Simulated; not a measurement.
A simulated pattern of a form of Al₅Cu₃. Kinematic powder pattern with Cu Kα radiation (1.5418 Å), neutral-atom form factors and the Lorentz–polarisation factor, no thermal motion; peaks from 8° to 90° over 1 % of the strongest.

```csv
2θ (°),d (Å),I (%)
10.57,8.367,15
21.24,4.184,27
25.21,3.533,51
25.96,3.433,5.4
28.78,3.102,34
30.74,2.909,12
32.09,2.789,6.1
35.49,2.530,3.4
38.19,2.356,4.7
43.95,2.060,100
44.11,2.053,98
45.33,2.001,2.6
47.28,1.923,12
49.30,1.848,16
51.34,1.780,6.8
53.38,1.716,5.5
54.59,1.681,2.2
55.45,1.657,7.1
57.52,1.602,4.0
59.61,1.551,1.2
64.02,1.454,30
64.93,1.436,3.8
66.52,1.406,3.9
69.83,1.347,5.0
71.55,1.319,4.3
72.57,1.303,1.5
72.81,1.299,1.5
75.11,1.265,1.7
76.94,1.239,1.0
80.80,1.190,15
80.91,1.188,30
81.25,1.184,14
81.74,1.178,1.9
83.20,1.161,4.0
83.75,1.155,1.5
84.72,1.144,2.9
89.59,1.094,1.7
```

The cell is a computed one, relaxed with DFT PBE, scalar-relativistic, plane waves, PAW, from a structure search; it needn't be the ground state.

Q: Which cell and structure give it?

A: Space group R-3m (No. 166), trigonal, a = 4.121 Å, c = 25.102 Å. Around Al on a site of symmetry 3m lie 4 Cu at 2.52–2.56 Å and 6 Al at 2.86–2.90 Å; Al on a site of symmetry -3m is surrounded by 6 Cu at 2.51 Å and 6 Al at 2.97 Å; Al on a second site of symmetry 3m has 1 Cu at 2.41 Å, 4 Cu at 2.57 Å and 6 Al at 2.86–2.97 Å; around Cu on a site of symmetry -3m lie 8 Al at 2.41–2.52 Å; Cu on a site of symmetry 3m is surrounded by 8 Al at 2.51–2.57 Å and 3 Cu at 2.86 Å.

```cif
data_structure
_symmetry_space_group_name_H-M 'R-3m:H'
_symmetry_Int_Tables_number 166
_cell_length_a 4.1206
_cell_length_b 4.1206
_cell_length_c 25.1020
_cell_angle_alpha 90.000
_cell_angle_beta 90.000
_cell_angle_gamma 120.000
_cell_volume 369.12
loop_
_atom_site_label
_atom_site_type_symbol
_atom_site_symmetry_multiplicity
_atom_site_Wyckoff_symbol
_atom_site_fract_x
_atom_site_fract_y
_atom_site_fract_z
_atom_site_occupancy
Al1 Al 6 c 0.00000 0.00000 0.80047 1
Al2 Al 3 a 0.00000 0.00000 0.00000 1
Al3 Al 6 c 0.66667 0.33333 0.73728 1
Cu1 Cu 3 b 0.66667 0.33333 0.83333 1
Cu2 Cu 6 c 0.33333 0.66667 0.96824 1
```

This is the computed cell; others can give like lines.

One of the runs behind this, the PBE cell relaxation (8 atoms in its input), took 4.4 min on one thread of Arm Neoverse V2, with a peak memory of 0.9 GiB. The command was `dft run input.yaml --threads 1 --pin off --max-ram 2560MiB --backend cpu --events-out ev --progress --plain --runs-dir out`. The host was shared with other jobs. The program was a development build.
